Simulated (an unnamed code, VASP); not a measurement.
# H7C24F in two plane-wave programs, part 2 of 2

One calculation is typed for both programs; each brings its own data sets. How far apart do they land? Of the first pair: The structure shown is the start of the unnamed-code relaxation below; VASP solves that cell, so the two are compared at the walk's first step.

VASP 6.6.1 and the unnamed code.

So far. Step 4 (Comparison): The forces differ by 80 meV/Å r.m.s., which is 6.4 % of the r.m.s. force of 1.249 eV/Å (both taken over all components). Where the cell holds vacuum, a pressure given here is an average over it and none of the material. Step 5 (unnamed code: relaxation, PBE): This is the run of step 2 again, met here at its other cell.

**6. VASP: single point, PBE, relaxed atoms in a fixed cell, pair 2**

Level of this step: PBE; plane waves and PAW (F, H, C) (VASP).

The same cell, functional, mesh and smearing now go to VASP, with its own data sets.

Contents of INCAR:

```
SYSTEM = H7C24F
PREC = Accurate
ENCUT = 520
EDIFF = 1E-06
NELM = 120
ISMEAR = -1
SIGMA = 0.02
LREAL = Auto
ALGO = Normal
GGA = PE
NBANDS = 80
LORBIT = 11
LWAVE = .FALSE.
LCHARG = .FALSE.
ISIF = 2
LDIPOL = .TRUE.
IDIPOL = 3
DIPOL = 0.5 0.5 0.496
LVHAR = .TRUE.
LASPH = .TRUE.
GGA_COMPAT = .FALSE.
EFERMI = MIDGAP
NELMDL = -8
KPAR = 4
```

Contents of POSCAR:

```
H7C24F
1.0
    5.0444997770      0.0000000000      0.0000000000
    2.5222498885      4.3686649563      0.0000000000
    0.0000000000      0.0000000000     21.0236689229
F H C
1 7 24
Direct
    0.0000000000      0.0000000000      0.6725547361
    0.4996798953      0.0006402094      0.6581028734
    0.0006402094      0.4996798953      0.6581028734
    0.4996798953      0.4996798953      0.6581028734
    0.0000000000      0.0000000000      0.3329580590
    0.5000000000      0.0000000000      0.3329580590
    0.0000000000      0.5000000000      0.3329580590
    0.5000000000      0.5000000000      0.3329580590
    0.0000000000      0.0000000000      0.6046737968
    0.4995483414      0.0009033172      0.6057007742
    0.0009033172      0.4995483414      0.6057007742
    0.4995483414      0.4995483414      0.6057007742
    0.8328056717      0.3343886567      0.5821979468
    0.3333333333      0.3333333333      0.5820732285
    0.8328056717      0.8328056717      0.5821979468
    0.3343886567      0.8328056717      0.5821979468
    0.8335448571      0.3329102858      0.5082586976
    0.3333333333      0.3333333333      0.5083104006
    0.8335448571      0.8335448571      0.5082586976
    0.3329102858      0.8335448571      0.5082586976
    0.1667264959      0.1667264959      0.4837604609
    0.6665470082      0.1667264959      0.4837604609
    0.1667264959      0.6665470082      0.4837604609
    0.6666666667      0.6666666667      0.4838888492
    0.1666666667      0.1666666667      0.4102448590
    0.6666666667      0.1666666667      0.4102448590
    0.1666666667      0.6666666667      0.4102448590
    0.6666666667      0.6666666667      0.4102448590
    0.0000000000      0.0000000000      0.3857556940
    0.5000000000      0.0000000000      0.3857556940
    0.0000000000      0.5000000000      0.3857556940
    0.5000000000      0.5000000000      0.3857556940
```

Contents of KPOINTS:

```
Automatic mesh
0
Gamma
6 6 1
0 0 0
```

Potentials, in the order of the species: F, H and C (PBE family, release 64).

On the command line:

```sh
$ mpirun -np 4 vasp_std
```

The program printed:

```text
[... set-up lines as in an earlier step ...]
 entering main loop
       N       E                     dE             d eps       ncg     rms          rms(c)
DAV:   1     0.784269874415E+03    0.78427E+03   -0.50023E+04  1120   0.119E+03
DAV:   2    -0.161861433310E+03   -0.94613E+03   -0.89453E+03  1560   0.288E+02
DAV:   3    -0.257789585383E+03   -0.95928E+02   -0.95118E+02  1360   0.919E+01
DAV:   4    -0.260373118620E+03   -0.25835E+01   -0.25757E+01  1520   0.175E+01
[...]
DAV:  27    -0.248280748603E+03   -0.19101E-05   -0.63968E-08   928   0.828E-04    0.165E-04
DAV:  28    -0.248280749664E+03   -0.10611E-05   -0.20684E-08   928   0.478E-04    0.103E-04
DAV:  29    -0.248280750034E+03   -0.36968E-06   -0.67816E-09   976   0.421E-04
   1 F= -.24828075E+03 E0= -.24828075E+03  d E =0.000000E+00
```

Parts of OUTCAR (step 6):

```text
  Total        2.8484372      2.8484372     -1.5555448      0.0000000     -0.0000000      0.0000000
  in kB        9.8501282      9.8501282     -5.3792008      0.0000000     -0.0000000      0.0000000
  external PRESSURE =       4.7736852 kB  Pullay stress =       0.0000000 kB

 POSITION                                       TOTAL-FORCE (eV/Angst)
 -----------------------------------------------------------------------------------
      0.00000      0.00000     14.13957         0.000000      0.000000      0.289537
      2.52225      0.00280     13.83574         0.000000      0.000163      0.021115
      1.26355      2.18293     13.83574         0.000141     -0.000081      0.021115
      3.78095      2.18293     13.83574        -0.000141     -0.000081      0.021115
      0.00000      0.00000      7.00000         0.000000      0.000000      0.080781
      2.52225      0.00000      7.00000         0.000000     -0.001573      0.082088
      1.26112      2.18433      7.00000        -0.001362      0.000786      0.082088
      3.78337      2.18433      7.00000         0.001362      0.000786      0.082088
      0.00000      0.00000     12.71246         0.000000      0.000000     -0.264131
      2.52225      0.00395     12.73405        -0.000000     -0.004187      0.011139
      1.26454      2.18236     12.73405        -0.003626      0.002093      0.011139
      3.77996      2.18236     12.73405         0.003626      0.002093      0.011139
      5.04450      1.46083     12.23994         0.000000     -0.000605      0.001841
      2.52225      1.45622     12.23731         0.000000      0.000000      0.004891
[...]
-----------------------------------------------------------------------------------
    total drift:                               -0.000000     -0.000000      0.122963

  FREE ENERGIE OF THE ION-ELECTRON SYSTEM (eV)
  ---------------------------------------------------
  free  energy   TOTEN  =      -248.2807500336 eV

  energy  without entropy=     -248.2807500336  energy(sigma->0) =     -248.28075003

[... 2 parts as in an earlier step ...]

[... 1 further part left out ...]
[key lines of the parts left out:]
E-fermi :   1.4324
```

**7. Side by side**

The two programs side by side:

```
              quantity  unnamed  VASP  difference
gap on the k mesh (eV)   2.893  2.894       0.000
```

Forces on 10 of the 32 atoms, those with the largest forces and the largest differences (eV/Å; atoms numbered as in POSCAR):

```
atom         unnamed x, y, z            VASP x, y, z
  F1     0.000, 0.000, 0.000     0.000, 0.000, 0.290
  H5     0.000, 0.000, 0.111     0.000, 0.000, 0.081
  C9    0.000, 0.000, -0.001    0.000, 0.000, -0.264
 C25  -0.005, -0.003, -0.899  -0.005, -0.003, -0.907
 C26   0.005, -0.003, -0.899   0.005, -0.003, -0.907
 C27    0.000, 0.005, -0.899    0.000, 0.005, -0.907
 C28    0.000, 0.000, -0.860    0.000, 0.000, -0.867
 C30     0.000, 0.002, 0.780     0.000, 0.002, 0.784
 C31    0.002, -0.001, 0.780    0.002, -0.001, 0.784
 C32   -0.002, -0.001, 0.780   -0.002, -0.001, 0.784
```

The forces differ by 41 meV/Å r.m.s., which is 16.5 % of the r.m.s. force of 0.247 eV/Å (both taken over all components). A gap on the mesh is an upper bound, since the band edges may lie between its points. Where the cell holds vacuum, a pressure given here is an average over it and none of the material.

**8. What came out**

| Property | Result |
| --- | --- |
| r.m.s. force difference (single point, PBE, start cell, pair 1) | 6.4 % of the r.m.s. force |
| r.m.s. force difference (single point, PBE, relaxed atoms in a fixed cell, pair 2) | 16 % of the r.m.s. force |

In words: The r.m.s. force difference is 16 % of the r.m.s. force (single point, PBE, relaxed atoms in a fixed cell, pair 2), beyond the 3 % picked in this series as the mark of a large difference. What causes the difference of the single point, PBE, start cell, pair 1 pair stays open here. What causes the difference of the single point, PBE, relaxed atoms in a fixed cell, pair 2 pair stays open here. Such differences can come from data sets, numerical settings and the points named under the comparisons, not from the functional's error against experiment.

[Lines on the potential files, build, host, timing and source positions are cut from VASP's logs without a mark.]

[Logs are printed without paths, hosts, clocks, repeated set-up lines and the standing remarks that a program may print on its own settings, such as how far it seeks lower states.]

[Hosts, paths, dates, database ids (printed as entryN), source tags and the programs' standing remarks are cut or masked in the printed files.]

[VASP runs that did not converge can be left out without a line of their own.]
